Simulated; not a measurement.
## Pressure against volume: CsBr

```cif
data_structure
_symmetry_space_group_name_H-M 'P 1'
_symmetry_Int_Tables_number 1
_cell_length_a 5.7941
_cell_length_b 5.7941
_cell_length_c 5.7941
_cell_angle_alpha 60.000
_cell_angle_beta 60.000
_cell_angle_gamma 60.000
_cell_volume 137.55
loop_
_atom_site_label
_atom_site_type_symbol
_atom_site_fract_x
_atom_site_fract_y
_atom_site_fract_z
_atom_site_occupancy
Cs1 Cs 0.00000 0.00000 0.00000 1
Br1 Br 0.25000 0.25000 0.25000 1
```

The runs use the primitive cell with vectors (0.000, 4.097, 4.097), (4.097, 0.000, 4.097), (4.097, 4.097, 0.000) Å, to which the k mesh refers.

Conventional cell: a = 8.194 Å, b = 8.194 Å, c = 8.194 Å, α = 90.00°, β = 90.00°, γ = 90.00°. Cs (atom 1) has 4 Br at 3.55 Å as nearest neighbours. Br (atom 2) has 4 Cs at 3.55 Å as nearest neighbours.

The structure comes from a relaxation in the same program, started in the zincblende type, and has space group F-43m. Whether it is a known phase or the ground state wasn't checked.

No spin–orbit coupling, which matters for the heavy atoms here.

Methods: DFT, PBE, all-electron LAPW, scalar-relativistic; DFT, PBE, PAW with the program's default frozen-core files, scalar-relativistic.

For LAPW: a Γ-centred 11×11×11 k mesh, Fermi–Dirac smearing of 0.08 eV, basis error target 0.25 meV/atom, no spin polarisation. PAW takes a cutoff of 420 eV at this cell. The runs share mesh, smearing and spin set-up. Plane-wave (PAW) pressures include the program's estimate of the Pulay term.

The cell above is scaled evenly, with fractional coordinates and shape held.

```tsv
V/V(cell)	V (Å³/atom)	P, LAPW (GPa)	P, PAW (GPa)	gap on the k mesh, LAPW (eV)	free energy over the lowest listed, PAW (meV/atom)
0.9500	65.335	?	?	?	?
0.9750	67.054	0.19	0.19	4.00	1.0
1.0000	68.774	0.00	0.00	3.97	0.0
1.0250	70.493	-0.16	-0.16	3.94	0.9
1.0500	72.212	-0.30	-0.30	3.91	3.4
```

(1) Fill in the row V/V(cell) = 0.9500.

(2) What do Birch–Murnaghan fits to the pressures give?

Answers

(1) P, LAPW (GPa) = 0.40, P, PAW (GPa) = 0.40, gap on the k mesh, LAPW (eV) = 4.03, free energy over the lowest listed, PAW (meV/atom) = 4.1.

(2) LAPW: V0 = 68.76 Å³/atom, B0 = 7 GPa, B0′ = 4.8; PAW: V0 = 68.77 Å³/atom, B0 = 7 GPa, B0′ = 4.8.

Timing: 10 timed runs behind this (inputs of 2 atoms) took 10 to 49 s of wall time each (median 31 s), on one thread (processor not recorded). The program was a development build.
